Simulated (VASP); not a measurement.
# From VASP inputs to the unnamed code: GeSe (strained rocksalt)

INCAR

```
ISMEAR = -1
PREC = Accurate
ISIF = 2
GGA = PE
LREAL = .FALSE.
IBRION = -1
LCHARG = .FALSE.
NBANDS = 17
LASPH = .TRUE.
ENCUT = 520
NELM = 120
NSW = 0
LWAVE = .FALSE.
EDIFF = 1E-7
SIGMA = 0.02
```

KPOINTS

```
KPOINTS created by Atomic Simulation Environment
0
Gamma
8 8 8
0 0 0
```

KPOINTS_OPT

```
special points
7
Reciprocal
0.0000000000 0.0000000000 0.0000000000 1
0.5000000000 0.0000000000 0.5000000000 1
0.6250000000 0.2500000000 0.6250000000 1
0.3750000000 0.3750000000 0.7500000000 1
0.5000000000 0.5000000000 0.5000000000 1
0.5000000000 0.2500000000 0.7500000000 1
-0.0209960000 -0.0196130000 0.4897460000 1
```

POSCAR

```
Ge Se
 1.0000000000000000
     0.0000000000000000    2.7827816597999999    2.7827816597999999
     2.7827816597999999    0.0000000000000000    2.7827816597999999
     2.7827816597999999    2.7827816597999999    0.0000000000000000
 Ge  Se
   1   1
Cartesian
  0.0000000000000000  0.0000000000000000  0.0000000000000000
  2.7827816597999999  2.7827816597999999  2.7827816597999999
```

VASP ran with the recommended PBE PAW datasets (20 valence electrons in the cell).

Q: Write an unnamed-code input for this cell and level of theory.

A: 

```yaml
crystal:
  lattice:
    - [0.0, 2.7827816598, 2.7827816598]
    - [2.7827816598, 0.0, 2.7827816598]
    - [2.7827816598, 2.7827816598, 0.0]
  atoms:
    - { symbol: Ge, position: [0.0, 0.0, 0.0] }
    - { symbol: Se, position: [0.5, 0.5, 0.5] }
kpoints:
  mp_grid: { grid: [8, 8, 8] }
  band_path:
    path:
      - [0.0, 0.0, 0.0]
      - [0.5, 0.0, 0.5]
      - [0.625, 0.25, 0.625]
      - [0.375, 0.375, 0.75]
      - [0.5, 0.5, 0.5]
      - [0.5, 0.25, 0.75]
      - [-0.020996, -0.019613, 0.489746]
    npoints: 1
hamiltonian:
  xc: pbe
scf:
  occupations: { method: fermi_dirac, width: 0.02 }
  n_extra_bands: 4
output:
  forces: true
  stress: true
  eigenvalues: true
```

Other inputs would serve too.

```tsv
	VASP	unnamed code
gap between bands v and c	0.00 eV	0.00 eV
least direct gap	0.00 eV	0.00 eV
pressure	3.4 GPa	3.3 GPa
```

Each program uses its own PAW datasets. VASP's cell holds 20 valence electrons and the unnamed code's 30. The unnamed code's stress includes a Pulay correction; VASP's doesn't.

The PBE single point behind this (2 atoms in its input) took 22 s of wall time on one MPI rank of Intel Xeon Platinum 8488C. The command was `mpirun -np 1 vasp_std`. The host was shared with other jobs, which can slow a run.
